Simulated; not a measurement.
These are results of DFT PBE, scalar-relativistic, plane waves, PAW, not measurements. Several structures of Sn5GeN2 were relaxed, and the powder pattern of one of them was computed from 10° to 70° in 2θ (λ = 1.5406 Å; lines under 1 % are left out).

Cu Kα1 powder pattern (kinematic, no thermal factors).
| 2θ (°) | relative intensity |
| --- | --- |
| 11.78 | 2 |
| 21.01 | 44 |
| 23.69 | 11 |
| 23.73 | 20 |
| 25.47 | 16 |
| 26.57 | 13 |
| 28.14 | 13 |
| 33.78 | 94 |
| 35.06 | 88 |
| 35.09 | 100 |
| 35.87 | 15 |
| 37.14 | 1 |
| 40.10 | 9 |
| 40.15 | 11 |
| 42.34 | 7 |
| 42.78 | 11 |
| 43.47 | 8 |
| 44.51 | 7 |
| 48.48 | 10 |
| 48.57 | 18 |
| 51.05 | 20 |
| 52.31 | 16 |
| 53.43 | 5 |
| 54.73 | 3 |
| 55.21 | 3 |
| 55.25 | 4 |
| 55.63 | 5 |
| 57.08 | 2 |
| 58.19 | 2 |
| 58.21 | 3 |
| 59.62 | 3 |
| 61.24 | 19 |
| 61.30 | 30 |
| 61.76 | 3 |
| 61.83 | 5 |
| 63.74 | 29 |
| 64.67 | 2 |
| 64.78 | 3 |
| 65.06 | 5 |
| 66.33 | 2 |
| 67.13 | 8 |
| 67.91 | 8 |
| 67.98 | 5 |
| 69.48 | 2 |

**Question.** Which structure gives it?
A.

```
Sn Ge N
1.0
     3.35394    0.00000    0.00000
    -1.67697    2.90460    0.00000
     0.00000    0.00000   17.42820
Sn Ge N
5 1 2
Direct
  0.00000 0.00000 0.00000
  0.66667 0.33333 0.17835
  0.33333 0.66667 0.82165
  0.66667 0.33333 0.63919
  0.33333 0.66667 0.36081
  0.00000 0.00000 0.50000
  0.66667 0.33333 0.88708
  0.33333 0.66667 0.11292
```

B.

```
Sn Ge N
1.0
    -3.91940    3.91940    2.95304
     3.91940   -3.91940    2.95304
     3.91940    3.91940   -2.95304
Sn Ge N
5 1 2
Cartesian
  5.1372 1.1003 0.0000
  2.8191 1.2178 2.9530
  1.1003 2.7016 0.0000
  -1.2178 2.8191 2.9530
  0.0000 0.0000 2.9530
  0.0000 0.0000 0.0000
  3.9194 0.0000 1.4765
  0.0000 3.9194 1.4765
```

C.

```
Sn Ge N
1.0
     3.49475   -3.74576    0.00000
     3.49475    3.74576    0.00000
     0.00000    0.00000    7.50446
Sn Ge N
5 1 2
Direct
  0.50000 0.50000 0.50000
  0.00000 0.50000 0.21186
  0.50000 0.00000 0.78814
  0.00000 0.50000 0.78814
  0.50000 0.00000 0.21186
  0.00000 0.00000 0.00000
  0.92499 0.07501 0.50000
  0.07501 0.92499 0.50000
```

**Answer.** C. Its strongest line, at 2θ = 35.09°, has d = λ/(2 sin θ) = 2.555 Å and is the (2 2 0) reflection of the conventional Cmmm cell with a = 6.989 Å, b = 7.492 Å, c = 7.504 Å. The others have their strongest lines at 32.5° (A); 29.6° (B).

The cells needn't be stable.
